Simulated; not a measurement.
input.yaml

```yaml
crystal:
  lattice:
    - [5.9574096564, 0.0, 0.0]
    - [0.0, 5.9574096564, 0.0]
    - [0.0, 0.0, 5.9574096564]
  atoms:
    - { symbol: Sn, position: [1.0, 1.0, 1.0] }
    - { symbol: Sn, position: [0.5, 0.5, 0.5] }
    - { symbol: Sn, position: [0.25, 0.0, 0.5] }
    - { symbol: Sn, position: [0.75, 0.0, 0.5] }
    - { symbol: Sn, position: [0.5, 0.25, 0.0] }
    - { symbol: Sn, position: [0.5, 0.75, 0.0] }
    - { symbol: Sn, position: [1.0, 0.5, 0.25] }
    - { symbol: Sn, position: [1.0, 0.5, 0.75] }
hamiltonian:
  xc: lda
  pseudopotentials:
    kind: paw
    paw:
      Sn: "pseudopotentials/Sn.paw"
basis:
  ecutwfc: 420
  fft_grid_basis: typed
kpoints:
  mp_grid: { grid: [6, 6, 6], shift: [0, 0, 0] }
magnetization:
  spin_polarized: false
scf:
  occupations: { method: fermi_dirac, width: 0.1 }
```

and its output:

```
Warning: the record states the generating functional pbe (its physics header spells it `PBE`), which answers neither for hamiltonian.xc's functional nor for the lda family's — results may be inconsistent (PPs are generated against a specific XC)
Engine: dft, x86_64-unknown-linux-gnu
Pseudopotentials: kind: paw
Pseudopotential: Sn, paw, valence charge 14, recommended cutoff 420 eV (normal) 
Functional definition: SPW92
  exchange = slater_x
  correlation = pw_c
Crystal: 8 atoms, lattice volume = 211.433 Å³
Basis set: ecut = 420 eV, 4139 PW (Γ)
Bands: 64, of which v1, the nominal top of the filled ones, is band 56 counted from 1 (55 counted from 0)
Symmetry: 48 space group operations
Space group: Pm-3n (ITA 223), of the structure as read, at distance tolerance 6.0e-5 Å
k-points: 20 of 216
Non-local potential: Sn, projectors of the file, l = 0: 2, l = 1: 2, l = 2: 2, l = 3: 2
PAW form: soft (Blöchl's): semilocal exchange-correlation on the pseudo side does not see the compensation charge
PAW frozen core: Sn, regenerated for the run's functional, and the local potential with it (the file was generated under x = pbe(κ = 0.804, μ = 0.2195149727645171), c = pbe(β = 0.06672455060314922))
PAW one-centre angular grid: Sn, 590 points (default); XC on 64 Gauss nodes
Initial density: superposition of atomic densities (neutral atoms: chi_scale 0, normalization atom), corrected by the library's trained network
Initial wavefunctions: pseudopotential atomic-orbital guess
Functional: x = slater, c = lda
SCF iter   1: F=—  HF=-47035.446523 eV  |F-HF|=—  |Δ(HF+E_count)|=         —  Δρ=7.39e-3  dr2=5.19e-2  ethr=1.77e-3  ⟨swp⟩=6.5  Hψ=4782  notcnv=0
SCF iter   2: F=—  HF=-47035.431348 eV  |F-HF|=—  |Δ(HF+E_count)|=   1.52e-2  Δρ=3.55e-3  dr2=1.34e-2  ethr=4.64e-5  ⟨swp⟩=2.5  Hψ=2602  notcnv=0
SCF iter   3: F=—  HF=-47035.427261 eV  |F-HF|=—  |Δ(HF+E_count)|=   4.09e-3  Δρ=7.52e-4  dr2=1.14e-3  ethr=1.20e-5  ⟨swp⟩=2.0  Hψ=2202  notcnv=0
SCF iter   4: F=—  HF=-47035.426980 eV  |F-HF|=—  |Δ(HF+E_count)|=   2.81e-4  Δρ=1.40e-4  dr2=5.42e-5  ethr=1.02e-6  ⟨swp⟩=2.0  Hψ=1529  notcnv=0
SCF iter   5: F=—  HF=-47035.426962 eV  |F-HF|=—  |Δ(HF+E_count)|=   1.81e-5  Δρ=1.61e-5  dr2=5.96e-7  ethr=4.84e-8  ⟨swp⟩=2.2  Hψ=2345  notcnv=0
SCF iter   6: F=-47035.426962 eV  HF=-47035.426962 eV  |F-HF|=3.78e-8  |Δ(HF+E_count)|=   4.55e-9  Δρ=4.67e-6  dr2=4.97e-8  ethr=8.93e-11  ⟨swp⟩=3.2  Hψ=3620  notcnv=0
SCF 1 converged in 6 iterations: F = -47035.426962 eV  dr2 = 4.97e-8
SCF converged after 6 iterations
Free energy (F): -47035.426962 eV
Harris-Foulkes:  -47035.426962 eV  (|F-HF|=3.78e-8)
Internal energy: -47035.272333 eV  (E = F + TS)
E sigma→0 (E₀):  -47035.349648 eV
Entropy (-TS):   -0.154629 eV (-19.329 meV/atom)
Fermi energy:    10.974962 eV
--- Per-component energies (eV) ---
  E_band       = -633.240885
  E_kinetic    = 1501.838738
  E_local      = -6523.046609  (includes V_loc(G=0)·N_el)
  E_nonlocal   = -226.932378
  E_hartree    = 4113.384215
  E_xc         = -3038.282250
  E_vxc        = -795.348172  (∫ρ·V_xc dr)
  E_paw        = -31943.861568  (= ΣΔE_a)
  E_vpaw       = -2816.521856  (= ΣTr[D̂ρ^β])
  E_aug_tail   = -0.000004  (compensation charges beyond the density's cutoff)
  E_ewald      = -10921.771664
  E_core_change = 3.399186  (= ΣΔE_core)
  E_smearing   = -0.154629  (= −TS)
  E_closure    = -0.000000  (closes the sum)
  Σ components = -47035.426962   (vs F -47035.426962, Δ=0.00e0)
```

The run behind this (8 atoms in its input) took 9.4 s of wall time on 2 threads (processor not recorded). The program was a development build.
